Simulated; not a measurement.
Theory: DFT PBE, scalar-relativistic, plane waves, PAW. Settings: cutoff 420 eV, Γ-centred meshes spaced at most about 0.3 Å⁻¹, and about 0.25 Å⁻¹ or finer for metals (2π included), Gaussian smearing. Collinear spin in cells that started with moments and kept them past the coarse steps, no spin elsewhere.

These are static total energies at zero pressure.

Compare these two cells of TiPb3O, each relaxed at this level.

A. (site moments Ti 0.1; O 0.9 μB)

```cif
data_structure
_symmetry_space_group_name_H-M 'Cmmm'
_symmetry_Int_Tables_number 65
_cell_length_a 6.1506
_cell_length_b 9.1366
_cell_length_c 5.4619
_cell_angle_alpha 90.000
_cell_angle_beta 90.000
_cell_angle_gamma 90.000
_cell_volume 306.93
loop_
_atom_site_label
_atom_site_type_symbol
_atom_site_symmetry_multiplicity
_atom_site_Wyckoff_symbol
_atom_site_fract_x
_atom_site_fract_y
_atom_site_fract_z
_atom_site_occupancy
Ti1 Ti 2 d 0.00000 0.00000 0.50000 1
Pb1 Pb 2 a 0.00000 0.00000 0.00000 1
Pb2 Pb 4 f 0.25000 0.25000 0.50000 1
O1 O 2 b 0.50000 0.00000 0.00000 1
```

B. (site moments Ti 0.3; O 1.2 μB)

```cif
data_structure
_symmetry_space_group_name_H-M 'Pm-3m'
_symmetry_Int_Tables_number 221
_cell_length_a 5.3987
_cell_length_b 5.3987
_cell_length_c 5.3987
_cell_angle_alpha 90.000
_cell_angle_beta 90.000
_cell_angle_gamma 90.000
_cell_volume 157.35
loop_
_atom_site_label
_atom_site_type_symbol
_atom_site_symmetry_multiplicity
_atom_site_Wyckoff_symbol
_atom_site_fract_x
_atom_site_fract_y
_atom_site_fract_z
_atom_site_occupancy
Ti1 Ti 1 b 0.50000 0.50000 0.50000 1
Pb1 Pb 3 c 0.50000 0.50000 0.00000 1
O1 O 1 a 0.00000 0.00000 0.00000 1
```

Question: Which is lower in energy, and by how much?

Answer: A is lower, by 26 meV/atom. A has space group Cmmm (No. 65), 30.7 Å³/atom and no gap on its mesh; B has the antiperovskite type, space group Pm-3m (No. 221), 31.5 Å³/atom and no gap. Counting Pb or Ti atoms around O (for each partner element, those within 1.25 times its shortest distance or 1.15 times the sum of covalent radii, where it is the nearest in units of that sum or under 1.3; the shortest distance is added where it is long for a bond), A has O 2 from 3.1 Å and B has O 12 from 3.8 Å. Even the lower one lies +0.60 eV/atom against the reference forms of the elements (uncorrected), so neither is stable at this level. Both come from invented guesses. A third cell relaxed alike, in Pm-3m, lies 0.57 eV/atom below the lower of the two.

These runs have no spin–orbit coupling, which can matter for Pb. The magnetic state reached may not be the lowest. Cells relaxed within their symmetry can be saddle points. Some structure types and database cells were kept out of the candidates from the start, so a known form may be missing.

Both cells are poor hosts for oxygen, and the 26 meV/atom between them separates two unfavourable arrangements. They share a framework of Ti centred in Pb octahedra, with O in the large cavity. A is essentially a sheared version of B, in which two Pb atoms move in to 3.1 Å from O, against 3.8 Å in the cubic cell. Even 3.1 Å is well beyond a normal Pb–O bond, so the gain probably reflects a modest increase in Pb–O interaction, together with changes in the metal framework.

The sizeable oxygen moments fit this picture: a closed-shell oxide ion would carry none, which suggests an incompletely filled O 2p shell. Titanium, the strongly oxophilic metal, has no close contact with oxygen in either cell, so the usual driving force for oxide formation is largely unused. The much lower third cell is also Pm-3m, so cubic symmetry itself is not the problem; a different site assignment that gives oxygen short metal contacts is the likely reason. The A–B ordering therefore says little about the preferred structure of TiPb3O.

Time and hardware: 3 of the runs behind this (PBE cell relaxation; inputs of 5 atoms) needed 90 s to 4.9 min of wall time each, on one thread of Intel Xeon Platinum 8488C (Sapphire Rapids). Launch command: `dft run input.yaml --threads 1 --pin off --max-ram 2560MiB --backend cpu --events-out ev --progress --plain --runs-dir out`. The machines were shared, so the times are rough. The program was a development build.
